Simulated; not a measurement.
## Run, Cs$_{2}$GeAs$_{2}$

Input file of the program:

```yaml
crystal:
  lattice:
    - [-0.03985359, 0.0087106, 6.87085348]
    - [7.17684924, -3.82898991, 3.38857678]
    - [7.19482735, 3.78752759, -3.47258826]
  atoms:
    - { symbol: Cs, position: [0.346315, 0.010739, 0.698731] }
    - { symbol: Cs, position: [0.661327, 0.997573, 0.313474] }
    - { symbol: Cs, position: [0.155435, 0.702602, 0.018678] }
    - { symbol: Cs, position: [0.834626, 0.312233, 0.982077] }
    - { symbol: Ge, position: [0.252334, 0.514573, 0.49029] }
    - { symbol: Ge, position: [0.75814, 0.504107, 0.497979] }
    - { symbol: As, position: [0.336469, 0.773749, 0.42783] }
    - { symbol: As, position: [0.671477, 0.236261, 0.566916] }
    - { symbol: As, position: [0.15437, 0.431906, 0.779906] }
    - { symbol: As, position: [0.831824, 0.572038, 0.233539] }
kpoints:
  mp_grid: { grid: [4, 3, 3], shift: [0.0, 0.5, 0.5] }
magnetization:
  spin_polarized: false
scf:
  occupations: { method: fermi_dirac }
  lower_state_search: "off"
  max_iter: 200
hamiltonian:
  pseudopotentials: { kind: paw }
  xc: pbesol
basis:
  ecutwfc: 420
  fft_grid_basis: typed
output:
  forces: true
  stress: true
  eigenvalues: true
  populations: true
  elf: true
  write_potential: true
  volumetric_format: npy
  dos:
    e_range: [-12, 8]
    de: 0.05
    projected: { site_lists: { As: [As], Cs: [Cs], Ge: [Ge] } }
checkpoint:
  read: saved_state
```

The run starts from an earlier solution of this cell. 

Output (shortened):

```
Pseudopotentials: kind: paw
Pseudopotential: Cs, paw, valence charge 9, recommended cutoff 420 eV (normal), Cs.paw
Pseudopotential: Ge, paw, valence charge 14, recommended cutoff 420 eV (normal), Ge.paw
Pseudopotential: As, paw, valence charge 15, recommended cutoff 420 eV (normal), As.paw
Functional definition: PBEsol
  exchange = pbesol_x
  correlation = pbesol_c
Crystal: 10 atoms, lattice volume = 376.463 Å³
Basis set: ecut = 420 eV, 7363 PW (Γ), exchange–correlation on 96×120×120 points (8 copies of the dense FFT grid, shifted against one another)
Bands: 75, of which v1, the nominal top of the filled ones, is band 62 counted from 1 (61 counted from 0)
Symmetry: 1 space group operations
Space group: P1 (ITA 1), of the structure as read, at distance tolerance 7.2e-5 Å
k-points: 19 of 36 (time reversal used)
Initial density: read from a saved state, or passed on in memory by an earlier SCF of this step, an earlier step, the calling program or the single point that the run made first
Functional: x = pbesol(κ = 0.804, μ = 0.1235), c = pbesol(β = 0.046)
SCF iter   1: F=—  Δρ=4.75e-4  dr2=2.97e-3
SCF iter   2: F=—  Δρ=2.21e-4  dr2=3.31e-4
SCF iter   3: F=—  Δρ=9.24e-5  dr2=5.24e-5
SCF iter   4: F=—  Δρ=3.57e-5  dr2=9.19e-6
SCF iter   5: F=—  Δρ=1.22e-5  dr2=9.33e-7
SCF iter   6: F=—  Δρ=5.23e-6  dr2=1.88e-7
SCF iter   7: F=-50105.9519 eV  Δρ=2.25e-6  dr2=3.64e-8
Free energy (F): -50105.9519 eV
Harris-Foulkes:  -50105.9519 eV  (|F-HF|=1.44e-8)
Internal energy: -50105.9294 eV  (E = F + TS)
E sigma→0 (E₀):  -50105.9407 eV
Entropy (-TS):   -0.0225 eV (-2.251 meV/atom)
Fermi energy:    6.1774 eV
--- Per-component energies (eV) ---
  E_band       = -1681.0732
  E_kinetic    = 1200.5111
  E_local      = -18076.7962  (includes V_loc(G=0)·N_el)
  E_nonlocal   = -1710.4225
  E_hartree    = 8820.4427
  E_xc         = -1153.4169
  E_vxc        = -948.3939  (∫ρ·V_xc dr)
  E_paw        = -31062.9811  (= ΣΔE_a)
  E_vpaw       = 213.1416  (= ΣTr[D̂ρ^β])
  E_aug_tail   = 0.0006  (compensation charges beyond the density's cutoff)
  E_ewald      = -8129.5453
  E_core_change = 6.2782  (= ΣΔE_core)
  E_smearing   = -0.0225  (= −TS)
--- Forces (eV/Å), atoms counted from 1 ---
  atom   1  Cs     0.2307    -0.2221     0.0123
  atom   2  Cs    -0.2974     0.1735    -0.0094
  atom   3  Cs     0.0268     0.0626     0.0462
  atom   4  Cs    -0.1338    -0.1336    -0.0445
  atom   5  Ge     0.0200     0.6020    -0.4251
  atom   6  Ge     0.1344     0.1394    -0.2678
  atom   7  As    -0.6261     0.5335     0.0518
  atom   8  As     0.8969    -0.8246    -0.1429
  atom   9  As    -0.9066    -0.8700     0.6482
  atom  10  As     0.6552     0.5394     0.1312
--- Stress (GPa, compression-positive) ---
       -1.6610       0.2163       0.3745
        0.2163      -1.8928       0.1076
        0.3745       0.1076      -3.1577
  P = ⅓ Tr σ = -2.2371 GPa (-22.371 kbar)
--- Löwdin populations: 10 sites ---
  site symbol       q [e]
     0     Cs      8.2400
     1     Cs      8.2413
     2     Cs      8.2411
     3     Cs      8.2399
     4     Ge     13.9013
     5     Ge     13.8608
     6     As     15.6841
     7     As     15.7049
     8     As     15.7184
     9     As     15.6697
  spilling = 0.0040 (of n_electrons = 124.0000)
```

Origin: a known structure type with other elements, at an estimated volume, so it need not be a known compound.

Time and hardware: the run behind this (10 atoms in its input) took 42 s of wall time on one thread (processor not recorded). The program was a development build.
